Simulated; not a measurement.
InGaN2 as one 8-atom ordering on the wurtzite lattice, 8 atoms and 72 valence electrons in a cell of about 107 Å³, was run 8 times, each time on 4 threads of AMD EPYC 9B45 (Zen 5) (shared host).

```csv
run,k mesh,irreducible k,cutoff (eV),plane waves,bands,SCF iterations,wall time,peak host memory (GiB)
"relaxation, PBE",8×8×6,114,420,2177,44,74,43 s,0.84
"relaxation, r2SCAN",8×8×4,78,500,2717,44,36,?,?
"bands, PBE",8×8×6,114,420,2121,42,7,5.5 s,0.74
"single point, r2SCAN",8×8×6,114,500,2717,42,7,10 s,1.1
"single point, HSE06",4×4×4,24,420,2121,42,18,72 s,2.7
"single point, PBE+SOC",8×8×6,114,420,2121,84,10,?,?
"field response, r2SCAN",6×6×4,76,500,2717,44,16,?,?
"single point, PBE0",4×4×4,24,420,2121,42,18,?,?
```

Task: Estimate the missing times and memories.

Result:

| run | wall time | peak host memory (GiB) |
| --- | --- | --- |
| field response, r2SCAN | 4.3 min | 4.8 |
| relaxation, r2SCAN | 30 s | 1.1 |
| single point, PBE+SOC | 42 s | 2.3 |
| single point, PBE0 | 70 s | 2.7 |

Only the levels marked +SOC include spin-orbit coupling.
